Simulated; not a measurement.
# Boron, omega (AlB2-type) under revPBE: structure, energy and stiffness

What does revPBE give for boron in the omega (AlB2-type) structure? We relax it, solve it on a dense k-mesh, then scale the cell to 7 volumes from 88 to 112 % of the relaxed one and try a fit of the equation of state. Spin polarisation is left out. The k-meshes are 11×11×15 for the relaxation; 17×17×15 for the dense run; 14×14×12 for the volumes.

Program: an electronic-structure code. Level of theory: DFT revPBE, plane waves (420 eV) with PAW, scalar-relativistic; the PAW data stem from PBE, with regenerated cores. These are calculated values, not measurements.

**1. The starting structure**

Symmetry: P6/mmm, No. 191, hexagonal system. The conventional cell has a = 3.333 Å, b = 3.333 Å, c = 2.043 Å, α = 90.00°, β = 90.00°, γ = 120.00°. B (site symmetry 6/mmm) has 14 B at 2.04 to 2.18 Å as nearest neighbours. Around B (site symmetry -6m2) lie 11 B at 1.92 to 2.18 Å.

As a file:

```cif
data_structure
_symmetry_space_group_name_H-M 'P6/mmm'
_symmetry_Int_Tables_number 191
_cell_length_a 3.3333
_cell_length_b 3.3333
_cell_length_c 2.0433
_cell_angle_alpha 90.000
_cell_angle_beta 90.000
_cell_angle_gamma 120.000
_cell_volume 19.66
loop_
_atom_site_label
_atom_site_type_symbol
_atom_site_symmetry_multiplicity
_atom_site_Wyckoff_symbol
_atom_site_fract_x
_atom_site_fract_y
_atom_site_fract_z
_atom_site_occupancy
B1 B 1 a 0.00000 0.00000 0.00000 1
B2 B 2 d 0.33333 0.66667 0.50000 1
```

**2. Geometry optimisation**

input.yaml reads:

```yaml
crystal:
  lattice:
    - [3.333348267, 0.0, 0.0]
    - [-1.6666741335, 2.8867642789, 0.0]
    - [0.0, 0.0, 2.0433424877]
  atoms:
    - { symbol: B, position: [0.0, 0.0, 0.0] }
    - { symbol: B, position: [0.3333333333, 0.6666666667, 0.5] }
    - { symbol: B, position: [0.6666666667, 0.3333333333, 0.5] }
hamiltonian:
  xc: revpbe
  pseudopotentials:
    kind: paw
    paw:
      B: "pseudopotentials/B.paw"
basis:
  ecutwfc: 420
  fft_grid_basis: typed
kpoints:
  mp_grid: { grid: [11, 11, 15], shift: [0, 0, 0] }
magnetization:
  spin_polarized: false
scf:
  occupations: { method: fermi_dirac, width: 0.1 }
relax:
  max_steps: 60
  f_tol: 0.01
  cell: {}
```

Started as:

```sh
$ dft run input.yaml --threads 2 --pin off --max-ram 5120MiB --backend cpu --events-out ev --progress --plain --runs-dir out
```

Log:

```text
Warning: RAYON_NUM_THREADS=2 ignored (pool sized by the plan → 2); use --threads N
Engine: dft, aarch64-unknown-linux-gnu
Pseudopotentials: kind: paw
Pseudopotential: B, paw, valence charge 3, recommended cutoff 420 eV (normal), <dir>
Functional definition: revPBE
  parameter kappa = 1.245
  parameter beta = 0.06672455060314922
  exchange = pbe_x(kappa = kappa, mu = beta*pi^2/3)
  correlation = pbe_c(beta = beta)
Crystal: 3 atoms, lattice volume = 19.662 Å³
Basis set: ecut = 420 eV, 403 PW (Γ), exchange–correlation on 48×48×30 points (8 copies of the dense FFT grid, shifted against one another)
Bands: 9, of which v1, the nominal top of the filled ones, is band 5 counted from 1 (4 counted from 0)
Symmetry: 24 space group operations
Space group: P6/mmm (ITA 191), of the structure as read, at distance tolerance 2.7e-5 Å
k-points: 128 of 1815
Non-local potential: B, projectors of the file, l = 0: 2, l = 1: 2, l = 2: 1
PAW form: soft (Blöchl's): semilocal exchange-correlation on the pseudo side does not see the compensation charge
PAW frozen core: B, regenerated for the run's functional, and the local potential with it (the file was generated under x = pbe(κ = 0.804, μ = 0.2195149727645171), c = pbe(β = 0.06672455060314922))
PAW one-centre angular grid: B, 110 points (default); XC on 64 Gauss nodes
Initial density: superposition of atomic densities (neutral atoms: chi_scale 0, normalization atom), corrected by the library's trained network
Initial wavefunctions: pseudopotential atomic-orbital guess
Functional: x = revpbe(κ = 1.245, μ = 0.2195149727645171), c = pbe(β = 0.06672455060314922)
SCF iter   1: F=—  HF=-465.334517 eV  |F-HF|=—  |Δ(HF+E_count)|=         —  Δρ=7.03e-3  dr2=7.01e-3  ethr=1.77e-3  ⟨swp⟩=4.8  Hψ=7129  notcnv=0
preconditioner: auto → none  [metal: Δε(μ)=0.031 eV  Ē_g=12.222 eV  σ=0.100 eV  W_gap=0.08  n_scr=6 (ndim 8)  ℏωp=25.1 eV  f_vac=0.000  D(μ)=0.65/eV (n_scr^D=6)  sad-step TF]
SCF iter   2: F=—  HF=-465.333229 eV  |F-HF|=—  |Δ(HF+E_count)|=   1.29e-3  Δρ=4.26e-3  dr2=2.65e-3  ethr=7.79e-5  ⟨swp⟩=1.0  Hψ=2176  notcnv=0
SCF iter   3: F=—  HF=-465.332394 eV  |F-HF|=—  |Δ(HF+E_count)|=   8.34e-4  Δρ=1.63e-4  dr2=1.94e-6  ethr=2.95e-5  ⟨swp⟩=1.7  Hψ=1457  notcnv=0
SCF iter   4: F=—  HF=-465.332406 eV  |F-HF|=—  |Δ(HF+E_count)|=   1.11e-5  Δρ=1.45e-5  dr2=2.89e-8  ethr=2.15e-8  ⟨swp⟩=2.4  Hψ=1715  notcnv=0
iter 5 did not close the SCF: its close was put off for the readings that it lacked (scf_convergence_deferred on its scf_iter line)
SCF iter   5: F=-465.332406 eV  HF=-465.332406 eV  |F-HF|=3.19e-10  |Δ(HF+E_count)|=   1.11e-9  Δρ=2.30e-6  dr2=7.79e-10  ethr=3.21e-10  ⟨swp⟩=2.3  Hψ=1674  notcnv=0
SCF iter   6: F=-465.332406 eV  HF=-465.332406 eV  |F-HF|=3.18e-12  |Δ(HF+E_count)|=  1.38e-11  Δρ=3.38e-7  dr2=7.90e-12  ethr=8.66e-12  ⟨swp⟩=1.2  Hψ=3290  notcnv=0
SCF 1 converged in 6 iterations: F = -465.332406 eV  dr2 = 7.90e-12
relax step   1: F+E_penalty+E_count = -465.33240559 eV  Δ(F+E_penalty+E_count) = +0.000e0 eV  max|allowed force component| = 1.419e-16 eV/Å  Δτ_max = 0.0000 Å  P = -10.032 GPa  Ω = 19.662 Å³  (6 SCF iters, dr2 threshold 1.00e-7 eV, accepted)
Crystal: 3 atoms, lattice volume = 19.187 Å³
Basis set: ecut = 420 eV, 379 PW (Γ), exchange–correlation on 48×48×30 points (8 copies of the dense FFT grid, shifted against one another)
Initial density: handed on by an earlier stage of this run
Initial wavefunctions: those handed on with the density
iter 1 solved again at ethr=1.22e-5 eV; its pass at ethr=3.10e-3 eV (dr2=1.10e-3 eV) is discarded
SCF iter   1: F=—  HF=-465.358524 eV  |F-HF|=—  |Δ(HF+E_count)|=         —  Δρ=2.35e-3  dr2=1.11e-3  ethr=1.22e-5  ⟨swp⟩=1.0  Hψ=8468  notcnv=0
preconditioner: auto → none  [metal: Δε(μ)=0.005 eV  Ē_g=12.457 eV  σ=0.100 eV  W_gap=0.01  n_scr=6 (ndim 8)  ℏωp=25.4 eV  f_vac=0.000  D(μ)=0.62/eV (n_scr^D=6)]
SCF iter   2: F=—  HF=-465.358225 eV  |F-HF|=—  |Δ(HF+E_count)|=   2.99e-4  Δρ=9.84e-4  dr2=1.84e-4  ethr=1.22e-5  ⟨swp⟩=1.0  Hψ=1152  notcnv=0
SCF iter   3: F=—  HF=-465.358171 eV  |F-HF|=—  |Δ(HF+E_count)|=   5.41e-5  Δρ=4.93e-5  dr2=1.17e-7  ethr=2.04e-6  ⟨swp⟩=1.8  Hψ=1488  notcnv=0
iter 4 did not close the SCF: its close was put off for the readings that it lacked (scf_convergence_deferred on its scf_iter line)
SCF iter   4: F=-465.358171 eV  HF=-465.358171 eV  |F-HF|=1.87e-9  |Δ(HF+E_count)|=   5.68e-8  Δρ=4.15e-6  dr2=3.32e-9  ethr=1.30e-9  ⟨swp⟩=2.4  Hψ=1708  notcnv=0
iter 5 did not close the SCF: its close was put off for the readings that it lacked (scf_convergence_deferred on its scf_iter line)
SCF iter   5: F=-465.358171 eV  HF=-465.358171 eV  |F-HF|=1.48e-12  |Δ(HF+E_count)|=  4.16e-10  Δρ=3.09e-7  dr2=7.15e-12  ethr=3.69e-11  ⟨swp⟩=2.0  Hψ=1541  notcnv=0
SCF iter   6: F=-465.358171 eV  HF=-465.358171 eV  |F-HF|=1.14e-13  |Δ(HF+E_count)|=  1.99e-12  Δρ=5.59e-8  dr2=2.06e-13  ethr=1.00e-12  ⟨swp⟩=1.0  Hψ=2821  notcnv=0
SCF 2 converged in 6 iterations: F = -465.358171 eV  dr2 = 2.06e-13
relax step   2: F+E_penalty+E_count = -465.35817111 eV  Δ(F+E_penalty+E_count) = -2.577e-2 eV  max|allowed force component| = 7.401e-17 eV/Å  Δτ_max = 0.0000 Å  P = -5.252 GPa  Ω = 19.187 Å³  energy of the carried Pulay correction = +9.093e-4 eV  (6 SCF iters, dr2 threshold 3.00e-7 eV, accepted)
Crystal: 3 atoms, lattice volume = 18.650 Å³
iter 1 solved again at ethr=3.24e-5 eV; its pass at ethr=3.10e-3 eV (dr2=2.91e-3 eV) is discarded
SCF iter   1: F=—  HF=-465.371739 eV  |F-HF|=—  |Δ(HF+E_count)|=         —  Δρ=4.44e-3  dr2=2.94e-3  ethr=3.24e-5  ⟨swp⟩=1.0  Hψ=9138  notcnv=0
preconditioner: auto → none  [metal: Δε(μ)=0.064 eV  Ē_g=12.748 eV  σ=0.100 eV  W_gap=0.16  n_scr=6 (ndim 8)  ℏωp=25.8 eV  f_vac=0.000  D(μ)=0.60/eV (n_scr^D=6)]
SCF iter   2: F=—  HF=-465.370960 eV  |F-HF|=—  |Δ(HF+E_count)|=   7.79e-4  Δρ=1.88e-3  dr2=5.02e-4  ethr=3.24e-5  ⟨swp⟩=1.0  Hψ=1152  notcnv=0
SCF iter   3: F=—  HF=-465.370798 eV  |F-HF|=—  |Δ(HF+E_count)|=   1.62e-4  Δρ=6.97e-5  dr2=2.61e-7  ethr=5.58e-6  ⟨swp⟩=1.4  Hψ=1302  notcnv=0
SCF iter   4: F=—  HF=-465.370804 eV  |F-HF|=—  |Δ(HF+E_count)|=   5.12e-6  Δρ=7.75e-6  dr2=3.17e-9  ethr=2.90e-9  ⟨swp⟩=2.0  Hψ=1682  notcnv=0
iter 5 did not close the SCF: its close was put off for the readings that it lacked (scf_convergence_deferred on its scf_iter line)
SCF iter   5: F=-465.370804 eV  HF=-465.370804 eV  |F-HF|=3.14e-11  |Δ(HF+E_count)|=   2.33e-9  Δρ=5.91e-7  dr2=6.03e-11  ethr=3.52e-11  ⟨swp⟩=2.1  Hψ=1616  notcnv=0
SCF iter   6: F=-465.370804 eV  HF=-465.370804 eV  |F-HF|=1.71e-13  |Δ(HF+E_count)|=  5.74e-12  Δρ=7.70e-8  dr2=4.30e-13  ethr=1.00e-12  ⟨swp⟩=1.0  Hψ=3102  notcnv=0
SCF 3 converged in 6 iterations: F = -465.370804 eV  dr2 = 4.30e-13
relax step   3: F+E_penalty+E_count = -465.37080353 eV  Δ(F+E_penalty+E_count) = -1.263e-2 eV  max|allowed force component| = 7.401e-17 eV/Å  Δτ_max = 0.0000 Å  P = +1.231 GPa  Ω = 18.650 Å³  energy of the carried Pulay correction = +1.985e-3 eV  (6 SCF iters, dr2 threshold 3.00e-7 eV, accepted)
[... from here on, the SCF cycles and remarks between the steps are left out ...]
relax step   4: F+E_penalty+E_count = -465.37230612 eV  Δ(F+E_penalty+E_count) = -1.503e-3 eV  max|allowed force component| = 2.467e-16 eV/Å  Δτ_max = 0.0000 Å  P = +0.931 GPa  Ω = 18.695 Å³  energy of the carried Pulay correction = +1.912e-3 eV  (6 SCF iters, dr2 threshold 3.00e-7 eV, accepted)
relax step   5: F+E_penalty+E_count = -465.42202625 eV  Δ(F+E_penalty+E_count) = -4.972e-2 eV  max|allowed force component| = 1.295e-16 eV/Å  Δτ_max = 0.0000 Å  P = +1.723 GPa  Ω = 18.941 Å³  energy of the carried Pulay correction = +1.587e-3 eV  (6 SCF iters, dr2 threshold 3.00e-7 eV, accepted)
relax step   6: F+E_penalty+E_count = -465.58683626 eV  Δ(F+E_penalty+E_count) = -1.648e-1 eV  max|allowed force component| = 1.110e-16 eV/Å  Δτ_max = 0.0000 Å  P = +3.096 GPa  Ω = 19.061 Å³  energy of the carried Pulay correction = +1.517e-3 eV  (5 SCF iters, dr2 threshold 3.00e-7 eV, accepted)
relax step   7: F+E_penalty+E_count = -465.79393884 eV  Δ(F+E_penalty+E_count) = -2.071e-1 eV  max|allowed force component| = 7.401e-17 eV/Å  Δτ_max = 0.0000 Å  P = +4.076 GPa  Ω = 19.186 Å³  energy of the carried Pulay correction = +1.447e-3 eV  (5 SCF iters, dr2 threshold 3.00e-7 eV, accepted)
relax step   8: F+E_penalty+E_count = -466.08428003 eV  Δ(F+E_penalty+E_count) = -2.903e-1 eV  max|allowed force component| = 1.480e-16 eV/Å  Δτ_max = 0.0000 Å  P = +4.452 GPa  Ω = 19.262 Å³  energy of the carried Pulay correction = +1.475e-3 eV  (5 SCF iters, dr2 threshold 3.00e-7 eV, accepted)
relax step   9: F+E_penalty+E_count = -466.49762493 eV  Δ(F+E_penalty+E_count) = -4.133e-1 eV  max|allowed force component| = 1.480e-16 eV/Å  Δτ_max = 0.0000 Å  P = +6.872 GPa  Ω = 19.089 Å³  energy of the carried Pulay correction = +1.986e-3 eV  (6 SCF iters, dr2 threshold 3.00e-7 eV, accepted)
relax step  10: F+E_penalty+E_count = -466.85396314 eV  Δ(F+E_penalty+E_count) = -3.563e-1 eV  max|allowed force component| = 3.084e-17 eV/Å  Δτ_max = 0.0000 Å  P = +10.840 GPa  Ω = 18.936 Å³  energy of the carried Pulay correction = +2.469e-3 eV  (6 SCF iters, dr2 threshold 3.00e-7 eV, accepted)
relax step  11: F+E_penalty+E_count = -466.98131563 eV  Δ(F+E_penalty+E_count) = -1.274e-1 eV  max|allowed force component| = 1.480e-16 eV/Å  Δτ_max = 0.0000 Å  P = +7.217 GPa  Ω = 19.385 Å³  energy of the carried Pulay correction = +1.767e-3 eV  (6 SCF iters, dr2 threshold 3.00e-7 eV, accepted)
relax step  12: F+E_penalty+E_count = -466.99459939 eV  Δ(F+E_penalty+E_count) = -1.328e-2 eV  max|allowed force component| = 1.604e-16 eV/Å  Δτ_max = 0.0000 Å  P = -4.230 GPa  Ω = 20.380 Å³  energy of the carried Pulay correction = +9.664e-6 eV  (6 SCF iters, dr2 threshold 3.00e-7 eV, accepted)
relax step  13: F+E_penalty+E_count = -467.00114664 eV  Δ(F+E_penalty+E_count) = -6.547e-3 eV  max|allowed force component| = 7.401e-17 eV/Å  Δτ_max = 0.0000 Å  P = -0.058 GPa  Ω = 20.045 Å³  energy of the carried Pulay correction = +6.229e-4 eV  (6 SCF iters, dr2 threshold 3.00e-7 eV, accepted)
relax step  14: F+E_penalty+E_count = -467.00116920 eV  Δ(F+E_penalty+E_count) = -2.256e-5 eV  max|allowed force component| = 2.220e-16 eV/Å  Δτ_max = 0.0000 Å  P = -0.003 GPa  Ω = 20.037 Å³  energy of the carried Pulay correction = +6.345e-4 eV  (6 SCF iters, dr2 threshold 3.00e-7 eV, accepted)
relax step  15: F+E_penalty+E_count = -467.09648573 eV  Δ(F+E_penalty+E_count) = -9.532e-2 eV  max|allowed force component| = 1.480e-16 eV/Å  Δτ_max = 0.0000 Å  P = +2.398 GPa  Ω = 20.037 Å³  stress off target by 7.33e0 GPa  SCF on the basis re-selected at this cell (its energy is not comparable with the rows above)  (6 SCF iters)
relax step  16: F+E_penalty+E_count = -467.10114199 eV  Δ(F+E_penalty+E_count) = -4.656e-3 eV  max|allowed force component| = 7.401e-17 eV/Å  Δτ_max = 0.0000 Å  P = +0.221 GPa  Ω = 20.298 Å³  energy of the carried Pulay correction = -5.903e-4 eV  (6 SCF iters, dr2 threshold 3.00e-7 eV, accepted)
relax step  17: F+E_penalty+E_count = -467.10112608 eV  Δ(F+E_penalty+E_count) = +1.591e-5 eV  max|allowed force component| = 4.318e-17 eV/Å  Δτ_max = 0.0000 Å  P = +0.008 GPa  Ω = 20.324 Å³  energy of the carried Pulay correction = -6.522e-4 eV  (6 SCF iters, dr2 threshold 3.00e-7 eV, accepted)
relax step  18: F+E_penalty+E_count = -467.10180155 eV  Δ(F+E_penalty+E_count) = -6.755e-4 eV  max|allowed force component| = 7.401e-17 eV/Å  Δτ_max = 0.0000 Å  P = +0.020 GPa  Ω = 20.324 Å³  stress off target by 6.02e-2 GPa  SCF on the basis re-selected at this cell (its energy is not comparable with the rows above)  (7 SCF iters)
relax step  19: F+E_penalty+E_count = -467.10179644 eV  Δ(F+E_penalty+E_count) = +5.108e-6 eV  max|allowed force component| = 1.480e-16 eV/Å  Δτ_max = 0.0000 Å  P = +0.000 GPa  Ω = 20.327 Å³  energy of the carried Pulay correction = -5.491e-6 eV  (6 SCF iters, dr2 threshold 9.05e-9 eV, accepted)
iter 1 solved again at ethr=6.75e-8 eV; its pass at ethr=3.10e-3 eV (dr2=6.07e-6 eV) is discarded
SCF iter   1: F=—  HF=-467.101795 eV  |F-HF|=—  |Δ(HF+E_count)|=         —  Δρ=4.38e-7  dr2=6.72e-12  ethr=6.75e-8  ⟨swp⟩=3.2  Hψ=10599  notcnv=0
eigensolver tolerance schedule: the retry pair's looser diagonalisation over-reported the residual by 903968.03 of it (diagonalisation noise at an unbounded share of the residual, at the tolerance the schedule requests for it); recorded, not acted on — ethr = c·dr2/N_el stays at c = 1.0e-1
SCF iter   2: F=—  HF=-467.101799 eV  |F-HF|=—  |Δ(HF+E_count)|=   3.82e-6  Δρ=2.88e-7  dr2=2.65e-12  ethr=1.00e-12  ⟨swp⟩=2.6  Hψ=1931  notcnv=0
iter 3 did not close the SCF: its close was put off for the readings that it lacked (scf_convergence_deferred on its scf_iter line)
SCF iter   3: F=-467.101799 eV  HF=-467.101799 eV  |F-HF|=5.12e-12  |Δ(HF+E_count)|=  6.71e-12  Δρ=1.92e-7  dr2=1.13e-12  ethr=1.00e-12  ⟨swp⟩=1.0  Hψ=1152  notcnv=0
iter 4 did not close the SCF: its close was put off for the readings that it lacked (scf_convergence_deferred on its scf_iter line)
SCF iter   4: F=-467.101799 eV  HF=-467.101799 eV  |F-HF|=0.00e0  |Δ(HF+E_count)|=  5.34e-12  Δρ=1.15e-8  dr2=7.90e-15  ethr=1.00e-12  ⟨swp⟩=1.0  Hψ=1152  notcnv=0
iter 5 did not close the SCF: its close was put off for the readings that it lacked (scf_convergence_deferred on its scf_iter line)
SCF iter   5: F=-467.101799 eV  HF=-467.101799 eV  |F-HF|=1.14e-13  |Δ(HF+E_count)|=  1.14e-13  Δρ=5.16e-9  dr2=1.35e-15  ethr=1.00e-12  ⟨swp⟩=1.0  Hψ=1152  notcnv=0
iter 6 did not close the SCF: its close was put off for the readings that it lacked (scf_convergence_deferred on its scf_iter line)
SCF iter   6: F=-467.101799 eV  HF=-467.101799 eV  |F-HF|=0.00e0  |Δ(HF+E_count)|=  1.14e-13  Δρ=2.70e-9  dr2=3.85e-16  ethr=1.00e-12  ⟨swp⟩=1.0  Hψ=1152  notcnv=0
SCF iter   7: F=-467.101799 eV  HF=-467.101799 eV  |F-HF|=0.00e0  |Δ(HF+E_count)|=    0.00e0  Δρ=1.27e-9  dr2=8.01e-17  ethr=1.00e-12  ⟨swp⟩=1.2  Hψ=2844  notcnv=0
SCF 20 converged in 7 iterations: F = -467.101799 eV  dr2 = 8.01e-17
relax step  20: F+E_penalty+E_count = -467.10179880 eV  Δ(F+E_penalty+E_count) = -2.362e-6 eV  max|allowed force component| = 1.480e-16 eV/Å  Δτ_max = 0.0000 Å  P = +0.000 GPa  Ω = 20.327 Å³  stress off target by 3.83e-4 GPa  SCF on the basis re-selected at this cell (its energy is not comparable with the rows above)  (7 SCF iters)
basis re-selected at this cell: Δ(F+E_penalty+E_count) = -2.362e-6 eV, ΔP = -0.000 GPa vs the last step (what re-selecting the basis moved, of the pressure what is left beyond the Pulay correction that the steps carried, after the strain that the cell walked since its last selection, with what the two solves' SCF thresholds leave and, on support functions, any second-order correction that the steps lacked; it is no measure of the basis error at this ecutwfc). This SCF's stress stands 3.83e-4 GPa from its target on what of the cell is left free (relax.cell.stress_tol is 5.00e-2 GPa) and its largest allowed force component is 1.48e-16 eV/Å (relax.f_tol is 1.00e-2 eV/Å): within both
SCF converged after 7 iterations
Free energy (F): -467.101799 eV
Harris-Foulkes:  -467.101799 eV  (|F-HF|=0.00e0)
Internal energy: -467.089281 eV  (E = F + TS)
E sigma→0 (E₀):  -467.095540 eV
Entropy (-TS):   -0.012517 eV (-4.172 meV/atom)
Fermi energy:    11.505438 eV
--- Per-component energies (eV) ---
  E_band       = 39.774607
  E_kinetic    = 142.046019
  E_local      = -29.801882  (includes V_loc(G=0)·N_el)
  E_nonlocal   = 34.697346
  E_hartree    = 6.742903
  E_xc         = -95.704865
  E_vxc        = -113.597779  (∫ρ·V_xc dr)
  E_paw        = -237.784312  (= ΣΔE_a)
  E_vpaw       = -7.054895  (= ΣTr[D̂ρ^β])
  E_aug_tail   = -0.000008  (compensation charges beyond the density's cutoff)
  E_ewald      = -287.257767
  E_core_change = -0.026716  (= ΣΔE_core)
  E_smearing   = -0.012517  (= −TS)
  E_closure    = 0.000000  (closes the sum)
  Σ components = -467.101799   (vs F -467.101799, Δ=0.00e0)
--- Forces (eV/Å), atoms counted from 1 ---
  atom   1  B     -0.00000000    -0.00000000     0.00000000
  atom   2  B     -0.00000000     0.00000000     0.00000000
  atom   3  B      0.00000000    -0.00000000     0.00000000
  max |Σ_I F_I| component: 2.78e-17 eV/Å
--- Stress (GPa, compression-positive) ---
       -0.000136      -0.000000       0.000000
       -0.000000      -0.000136       0.000000
        0.000000       0.000000       0.000383
  P = ⅓ Tr σ = 0.0000 GPa (0.000 kbar)
--- Relaxed structure (17 steps of the walk, 17 accepted, 3 SCFs on fresh bases) ---
  F+E_penalty+E_count = -467.10179880 eV   max|allowed force component| = 1.480e-16 eV/Å   (the final SCF, on the basis selected at the relaxed cell)
  cell:  # Å, volume = 20.3268 Å³
    - [2.8751497301023634, -5.450816534998939e-34, 0.0]
    - [-1.4375748650511817, 2.4899527059526183, 0.0]
    - [0.0, 0.0, 2.8393400127990605]
  atoms:
    - { symbol: B, position: [9.36047279276065e-35, -1.00073807123949e-34, 0.0] }
    - { symbol: B, position: [0.33333333333333337, 0.6666666666666667, 0.49999999999999994] }
    - { symbol: B, position: [0.6666666666666667, 0.33333333333333337, 0.49999999999999994] }
```

Run time: 12 s. Hardware: 2 threads of Arm Neoverse V2, shared host; peak memory 0.29 GiB.

Step by step:

```
step  energy change (meV/atom)  largest force (eV/Å)  pressure (GPa)  volume (Å³/atom)
   1                      0.00                0.0000          -10.03             6.554
   2                     -8.59                0.0000           -5.25             6.396
   3                    -12.80                0.0000            1.23             6.217
   4                    -13.30                0.0000            0.93             6.232
   5                    -29.87                0.0000            1.72             6.314
   6                    -84.81                0.0000            3.10             6.354
   7                   -153.84                0.0000            4.08             6.395
   8                   -250.62                0.0000            4.45             6.421
   9                   -388.41                0.0000            6.87             6.363
  10                   -507.19                0.0000           10.84             6.312
  11                   -549.64                0.0000            7.22             6.462
  12                   -554.06                0.0000           -4.23             6.793
  13                   -556.25                0.0000           -0.06             6.682
  14                   -556.25                0.0000            0.00             6.679
  15                   -588.03                0.0000            2.40             6.679
  16                   -589.58                0.0000            0.22             6.766
  17                   -589.57                0.0000            0.01             6.775
  18                   -589.80                0.0000            0.02             6.775
  19                   -589.80                0.0000            0.00             6.776
  20                   -589.80                0.0000            0.00             6.776
```

Steps that repeat a cell are solved on a basis chosen anew, so their changes of energy are no gain of the relaxation.

The cell of the run, before and after:

|  | before | after | change |
| --- | --- | --- | --- |
| a (Å) | 3.333 | 2.875 | -13.7 % |
| b (Å) | 3.333 | 2.875 | -13.7 % |
| c (Å) | 2.043 | 2.839 | +39.0 % |
| volume (Å³/atom) | 6.554 | 6.776 | +3.4 % |
| shortest distance (Å) | 1.925 | 1.660 | -13.7 % |
| space group (spins left aside) | P6/mmm | P6/mmm | same |

(Continued in part 2 of 2.)
